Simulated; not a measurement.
Method: DFT PBE, scalar-relativistic, plane waves, PAW. All cells share a 420 eV cutoff and Γ-centred k meshes spaced at most about 0.3 Å⁻¹ (about 0.25 or finer for metals, 2π included). No spin polarisation.

Each guess is relaxed in cell and atoms at zero pressure, on a coarse mesh first where it starts far from rest and then on a converged one. The steps can't lower the symmetry of the start, but it can rise. Energies are static (0 K, no zero-point motion).

Two unrelaxed guesses for HfAl2N3:

A.

Space group P6_3/mmc (No. 194). a = 3.314 Å, b = 3.314 Å, c = 17.185 Å, α = 90.00°, β = 90.00°, γ = 120.00°
```
atom  site  symmetry       x       y       z
  Hf    2d      -6m2  0.6667  0.3333  0.2500
  Al    4f       3m. 0.6667  0.3333  0.5833
   N    2a      -3m. 0.0000  0.0000  0.0000
   N    4e       3m. 0.0000  0.0000  0.3333
```

B.

Space group P-3m1 (No. 164). a = 3.378 Å, b = 3.378 Å, c = 8.273 Å, α = 90.00°, β = 90.00°, γ = 120.00°
```tsv
atom	site	symmetry	x	y	z
Hf	1b	-3m.	0.0000	0.0000	0.5000
Al	2d	3m.	0.6667	0.3333	0.8333
N	2d	3m.	0.3333	0.6667	0.6667
N	1a	-3m.	0.0000	0.0000	0.0000
```

**Question.** Where do they end, and which end is lower?

**Answer.** B ends lower, by 0.34 eV/atom. A: P6_3/mmc at 13.6 Å³/atom → P6_3/mmc at 10.0 Å³/atom; B: P-3m1 at 13.6 Å³/atom → P-3m1 at 9.6 Å³/atom. Counting N atoms around Al and Hf (those within 1.25 times the shortest such distance or 1.15 times the sum of covalent radii), the end of A and the end of B both have Hf 6, Al 6. End of A. Conventional cell: a = 2.965 Å, c = 15.778 Å. Hf has 6 N at 2.24 Å, 6 Hf at 2.97 Å and 6 Al at 3.18 Å; around Al lie 6 N at 2.11–2.13 Å, 9 Al at 2.97–3.06 Å and 3 Hf at 3.18 Å; N on a site of symmetry -3m has 6 Al at 2.13 Å and 2 N at 2.50 Å; 1 more site not described. End of B. Conventional cell: a = 2.980 Å, c = 7.516 Å. Around Hf lie 6 N at 2.26 Å, 6 Hf at 2.98 Å and 6 Al at 3.10 Å; around Al lie 6 N at 2.05–2.08 Å, 9 Al at 2.91–2.98 Å and 3 Hf at 3.10 Å; N on a site of symmetry 3m is surrounded by 3 Al at 2.05 Å and 3 Hf at 2.26 Å; 1 more site not described.

Ends held by symmetry can be saddle points. Spin–orbit coupling, which can matter for Hf, is left out. A magnetic state wasn't ruled out in cells without spin, among them P-3m1.
